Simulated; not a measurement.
All numbers below come from DFT PBE, scalar-relativistic, plane waves, PAW. All cells share a 420 eV cutoff and Γ-centred k meshes spaced at most about 0.3 Å⁻¹ (2π included). No spin polarisation.

Temperature and zero-point effects are left out.

Problem. Which of these relaxed structures of Mg3CdTe4 is the lowest in energy?
A.

```
Mg Cd Te
1.0
     4.62763    0.00000    0.00000
    -2.31381    4.00764    0.00000
     0.00000    0.00000   15.07170
Mg Cd Te
3 1 4
Cartesian
  2.3138 1.3359 7.4720
  2.3138 1.3359 15.0706
  0.0000 0.0000 3.7397
  0.0000 0.0000 11.3026
  2.3138 1.3359 2.8244
  2.3138 1.3359 10.2997
  0.0000 0.0000 6.5630
  0.0000 0.0000 14.1678
```

B.

```
Mg Cd Te
1.0
     4.26807    0.00000    0.00000
    -2.13403    3.69626    0.00000
     0.00000    0.00000   13.85429
Mg Cd Te
3 1 4
Direct
  0.00000 0.00000 0.00000
  0.00000 0.00000 0.75221
  0.00000 0.00000 0.24779
  0.00000 0.00000 0.50000
  0.33333 0.66667 0.87641
  0.33333 0.66667 0.36979
  0.66667 0.33333 0.12359
  0.66667 0.33333 0.63021
```

Solution. A. The other, B, lies 91 meV/atom higher. Forms: A P3m1; B P-3m1. Counting Te atoms around Cd and Mg (those within 1.25 times the shortest such distance or 1.15 times the sum of covalent radii): A has Mg 4, Cd 4; B has Mg 6, Cd 6. Both come from invented guesses.

Spin–orbit coupling, which can matter for Te, is left out. Cells relaxed within their symmetry can be saddle points. Some structure types and database cells were kept out of the candidates from the start, so a known form may be missing.
